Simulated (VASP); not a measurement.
# Ba: band structure

Ba, Im-3m (no. 229), 1 atom in the cell. LDA; PAW potentials Ba_sv (LDA set).

What the run is for: bands; Route: KPOINTS_OPT.

## Input

INCAR:
```
GGA      = CA             # functional
ISMEAR   = 0              # smearing method
SIGMA    = 0.04           # smearing width, eV
LWAVE    = False          # write WAVECAR
LCHARG   = False          # write CHGCAR
NBANDS   = 29             # bands
PREC     = Accurate       # precision mode
LASPH    = True           # aspherical terms in the spheres
LREAL    = False          # projectors in reciprocal space
ALGO     = Normal         # electronic algorithm
EDIFF    = 1E-7           # SCF threshold, eV
NELM     = 120            # most SCF steps
GGA_COMPAT= False        
ENCUT    = 500            # plane-wave cutoff, eV
```

KPOINTS:
```
Automatic mesh
0
Gamma
  12 12 12
  0 0 0
```

KPOINTS_OPT:
```
path GHNGPH,PN
12
line-mode
reciprocal
 0.0000000000  0.0000000000  0.0000000000  G
 0.5000000000 -0.5000000000  0.5000000000  H

 0.5000000000 -0.5000000000  0.5000000000  H
 0.0000000000  0.0000000000  0.5000000000  N

 0.0000000000  0.0000000000  0.5000000000  N
 0.0000000000  0.0000000000  0.0000000000  G

 0.0000000000  0.0000000000  0.0000000000  G
 0.2500000000  0.2500000000  0.2500000000  P

 0.2500000000  0.2500000000  0.2500000000  P
 0.5000000000 -0.5000000000  0.5000000000  H

 0.2500000000  0.2500000000  0.2500000000  P
 0.0000000000  0.0000000000  0.5000000000  N
```

POSCAR:
```
Ba
1.0
   -2.5065000000      2.5065000000      2.5065000000
    2.5065000000     -2.5065000000      2.5065000000
    2.5065000000      2.5065000000     -2.5065000000
Ba
1
Direct
    0.0000000000      0.0000000000      0.0000000000
```

Commands:
```
cat potpaw_LDA.64/Ba_sv/POTCAR > POTCAR
mpirun -np 1 vasp_std > vasp.out
```

## Result

- Smallest gap over path and mesh (eV): 0.000
- Fermi level (eV): 1.433

Limits: Spin-orbit coupling is off, though it shifts bands of the heavy elements by a tenth of an eV or more.

VASP 6.6.1 took 48 s on 1 core (Intel Xeon 6975P-C (Granite Rapids)), a shared host.
